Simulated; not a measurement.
## A sheet of ReS2 under strain

A free-standing layer, 3 atoms in a cell of 3.282 × 3.282 Å at 120° (1H type), 2.90 Å between its outer nuclei, built from a prototype, its stability not tested in these runs. The program: PBE+D3(BJ), PAW, 420 eV, 12×12×1 mesh. It is strained by x per cent equally along both axes, atoms relaxed; y is the tensile stress along x per length. The small cell can't ripple, as a free sheet would under compression.

| x (%) | y (N/m) | vacuum level over E_F (eV) |
| --- | --- | --- |
| -4.0 | 1.37 | 4.17 |
| -2.0 | -1.70 | 3.89 |
| 0.0 | 0.00 | 3.99 |
| 2.0 | 2.97 | 4.23 |
| 4.0 | 5.86 | 4.49 |
| 7.0 | ? | ? |

Task: Fit y = c1 x + c2 x² to the other rows, give the stiffness, and predict the missing row.

Result: Least squares on the rows shown. y = 0.6825 x + 0.2220 x². The stiffness C11 + C12 is 100 c1 = 68 N/m. The two rows next to zero alone give 117 N/m, the better figure for small strains. With a term in x³ added, the coefficient of x becomes 1.370, 101 % more, which shows how far this figure hangs on the form. At x = 7.0 the fit asked for gives 15.66 N/m. The run gave 9.66 N/m, so the fit is 6.00 N/m too high, 53 % of the span of the series, against an rms of 0.79 N/m on the fitted rows. The row lies outside the fitted range. With a term in x³ added, a fit to the same known rows predicts 3.14 N/m, which misses by about as much or more on the other side: the known rows don't fix the higher terms.

In the withheld run the vacuum level lies 4.83 eV over E_F. Spin polarisation was left out, and a magnetic state may lie lower. Spin–orbit coupling is left out, which can shift energies with elements as heavy as these.

Cost: 6 runs of about 4.7 core-minutes in all, on Arm Neoverse V2 (shared hosts).